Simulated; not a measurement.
## One structure, 3 elements: BeCo3, CaCo3, BaCo3

Plane-wave DFT with scalar-relativistic PAW potentials, cutoff 420 eV, Γ-centred meshes chosen by cell and gap, Gaussian smearing with energies taken to zero width. Every cell was relaxed (cell and atoms) in a run of its own, within the symmetry of its start. Functional: PBE.

All members share space group Fm-3m and the same sites; only the element on one set of sites changes (Be, Ca, Ba). Members needn't be the stable form of their composition. Energies over the elements, where given, are against the elements' standard states in the same functional (H₂, N₂, O₂ and halogens uncorrected, Hg as a solid). The first member:

Space group Fm-3m (No. 225). a = 5.446 Å, b = 5.446 Å, c = 5.446 Å, α = 90.00°, β = 90.00°, γ = 90.00°
```csv
atom,site,symmetry,x,y,z
Be,4a,m-3m,0.0000,0.0000,0.0000
Co,4b,m-3m,0.5000,0.0000,0.0000
Co,8c,-43m,0.2500,0.7500,0.7500
```

```tsv
compound	V (Å³/atom)	a (Å)	energy over elements (eV/atom)	largest moment (μB)
BeCo3	10.09	5.446	-0.072	1.88
BaCo3	16.82	6.457	1.035	1.73
```

Question: Predict the member with Ca.

Answer: V (Å³/atom) 14.45, a (Å) 6.138, energy over elements (eV/atom) 0.505, largest moment (μB) 1.89. Interpolating linearly in period between Be and Ba would give 13.46 Å³/atom (6.9 % too small), with 0.481 eV/atom over the elements. Over the whole series the volume grows at each step down the group; all are metallic on the mesh; binding against the elements weakens.

Spin-orbit coupling is left out, which matters for the bands of heavy elements. Magnetic cells started from one order each; another order can shift an energy by tens of meV per atom.

Timing: 7 timed runs behind this took 3.5 s to 1.8 min of wall time each (median 45 s), on one thread of Arm Neoverse V1 or Intel Xeon 6975P-C (Granite Rapids), where recorded. Launch command of the longest: `dft run input.yaml --threads 1 --pin off --max-ram 2560MiB --backend cpu --events-out ev --progress --plain --runs-dir out`. Some hosts were shared, so the times are rough. The program was a development build.
